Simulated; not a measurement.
# CaTiO3: a relaxation

Wanted: a converged relaxation for CaTiO3, and a check of what comes out. The structure is shown as the input types it.

Computed with an electronic-structure code (Kohn-Sham DFT, with the functional, basis and potentials that each input names (as first typed), unless a step's input says otherwise).

5 further runs of the same task are left out: 4 that didn't finish, 1 set aside as unsound or not needed. Runs told in other sessions of the task aren't counted.

### 1 Starting point

Symmetry: Pm-3m, No. 221, cubic system. The conventional cell has a = 3.847 Å, b = 3.847 Å, c = 3.847 Å, α = 90.00°, β = 90.00°, γ = 90.00°. Ca (site symmetry m-3m) has 12 O at 2.72 Å in its first shell of neighbours. Ti (site symmetry m-3m) has 6 O at 1.92 Å in its first shell of neighbours. Around O (site symmetry 4/mmm) lie 2 Ti at 1.92 Å and 4 Ca at 2.72 Å.

Structure file:

```
Ca Ti O
1.0
     3.84743    0.00000    0.00000
     0.00000    3.84743    0.00000
     0.00000    0.00000    3.84743
Ca Ti O
1 1 3
Direct
  0.00000 0.00000 0.00000
  0.50000 0.50000 0.50000
  0.00000 0.50000 0.50000
  0.50000 0.50000 0.00000
  0.50000 0.00000 0.50000
```

### 2 The calculation

input.yaml

```yaml
crystal:
  lattice:
    - [3.8474277739, 0.0, 0.0]
    - [0.0, 3.8474277739, 0.0]
    - [0.0, 0.0, 3.8474277739]
  atoms:
    - { symbol: Ca, position: [0.0, 0.0, 0.0] }
    - { symbol: Ti, position: [0.5, 0.5, 0.5] }
    - { symbol: O, position: [0.0, 0.5, 0.5] }
    - { symbol: O, position: [0.5, 0.5, 0.0] }
    - { symbol: O, position: [0.5, 0.0, 0.5] }
basis:
  ecutwfc: 420
kpoints:
  mp_grid: { grid: [6, 6, 6] }
hamiltonian:
  xc: pbe
  hubbard: { sites: [{ species: Ti, l: d, u_eff: -5.0 }] }
scf:
  occupations: { method: gaussian, width: 0.02 }
  max_iter: 50
output:
  forces: true
  eigenvalues: true
  stress: true
relax:
  adjacent_minimum: "off"
  f_tol: 0.01
  max_steps: 50
  cell: { stress_tol: 0.1 }
```

Started as:

```sh
$ dft run input.yaml --threads 8 --pin off --max-ram 14336MiB --backend cpu --events-out ev --progress --plain --runs-dir out
```

**Question.** How will this run end, and is anything wrong with its input?

The program finished normally. Convergence says nothing about whether the input makes sense.

In the input, hamiltonian.hubbard.sites is [{species: Ti, l: d, u_eff: -5.0}]. The U is negative: it rewards fractional occupations of the shell, where a positive U penalises them, and shifts its filled levels up and its empty ones down.

Run again and compare: set hamiltonian.hubbard.sites to [{species: Ti, l: d, u_eff: 4.0}].

Time and hardware: of two timed runs behind this (inputs of 5 atoms), the shorter took 3.1 s of wall time and the longer 3.2 s, on 8 threads of Arm Neoverse V1. For example: PBE+U cell relaxation, 3.2 s. The hosts were shared, and the program was a development build.
